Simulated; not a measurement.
Computed with an electronic-structure code, DFT PBE, scalar-relativistic, plane waves, PAW. Settings: cutoff 420 eV, Γ-centred meshes spaced at most about 0.3 Å⁻¹, and about 0.25 Å⁻¹ or finer for metals (2π included), Gaussian smearing. No spin polarisation.

All energies are static (0 K, no zero-point motion).

Question: Order these relaxed structures of Sn4F by energy, lowest first, with the energy over the lowest of them.
1.

Space group P2_1/c (No. 14). a = 5.069 Å, b = 9.286 Å, c = 5.494 Å, α = 90.00°, β = 90.60°, γ = 90.00°
```tsv
atom	site	symmetry	x	y	z
Sn	4e	1	0.5517	0.8455	0.7756
Sn	4e	1	0.9463	0.1376	0.8421
F	2c	-1	0.0000	0.0000	0.5000
```

2.

Space group F-43m (No. 216). a = 9.981 Å, b = 9.981 Å, c = 9.981 Å, α = 90.00°, β = 90.00°, γ = 90.00°
| atom | site | symmetry | x | y | z |
| --- | --- | --- | --- | --- | --- |
| Sn | 16e | .3m | 0.1381 | 0.3619 | 0.3619 |
| F | 4a | -43m | 0.0000 | 0.0000 | 0.0000 |

Answer: 1 (0 meV/atom), 2 (841 meV/atom). Counting Sn atoms around F (those within 1.25 times the shortest such distance or 1.15 times the sum of covalent radii, 1.27 where that leaves under three; the shortest distance is added where it exceeds 1.18 times the sum of covalent radii): cell 1 has F 2; cell 2 has F 4 from 2.4 Å. Origin: cell 1, invented, then shaken at random and relaxed again; cell 2, invented.

Cells relaxed within their symmetry can be saddle points. Some structure types and database cells were kept out of the candidates from the start, so a known form may be missing.
